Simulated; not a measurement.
Method: DFT PBE, scalar-relativistic, plane waves, PAW. The screen uses 420 eV, coarse Γ-centred meshes (up to 0.6 Å⁻¹ on the start cell), Gaussian smearing of 0.15 eV, tolerances of 0.08 eV/Å and 0.8 GPa and 16 steps at most, with the symmetry of each start kept. No spin polarisation. Energies are free energies per atom, good to some tens of meV/atom, end volumes are rough, and groups of ends are read at 0.1 Å.

Two unrelaxed guesses for AlN:

A.

```
Al N
1.0
     3.37193    0.00000    0.00000
     0.00000    3.37193    0.00000
     0.00000    0.00000    4.28897
Al N
2 2
Direct
  0.00000 0.50000 0.23850
  0.50000 0.00000 0.76150
  0.00000 0.00000 0.00000
  0.50000 0.50000 0.00000
```

B.

```
Al N
1.0
     0.00000    2.42992    2.42992
     2.42992    0.00000    2.42992
     2.42992    2.42992    0.00000
Al N
1 1
Direct
  0.00000 0.00000 0.00000
  0.75000 0.75000 0.75000
```

Question: Compare their energies before and after the relaxation.

Answer: As given, B is lower by 1.19 eV/atom. Relaxed, B is lower by 0.69 eV/atom, so the order holds. A goes from P4/nmm at 12.2 Å³/atom to P4/mmm at 16.6 Å³/atom and gains 0.96 eV/atom. B goes from F-43m at 14.3 Å³/atom to F-43m at 10.7 Å³/atom and gains 0.46 eV/atom. The closest pair in A goes from Al–N at 1.97 Å to Al–N at 1.90 Å. The closest pair in B goes from Al–N at 2.10 Å to Al–N at 1.91 Å. At the end: counting N atoms around Al (those within 1.25 times the shortest such distance or 1.15 times the sum of covalent radii), A and B both have Al 4.

Weakly bound directions are ill-defined at this level, which has no dispersion term (P4/mmm), and this can change margins and order among such cells.

Of two of the runs behind this (PBE cell relaxation; inputs of 2 to 4 atoms), the shorter took 2.6 s of wall time and the longer 10 s, on one thread of Arm Neoverse V1. Launch command: `dft run input.yaml --threads 1 --pin off --max-ram 2560MiB --backend cpu --events-out ev --progress --plain --runs-dir out`. The hosts were shared, and the program was a development build.
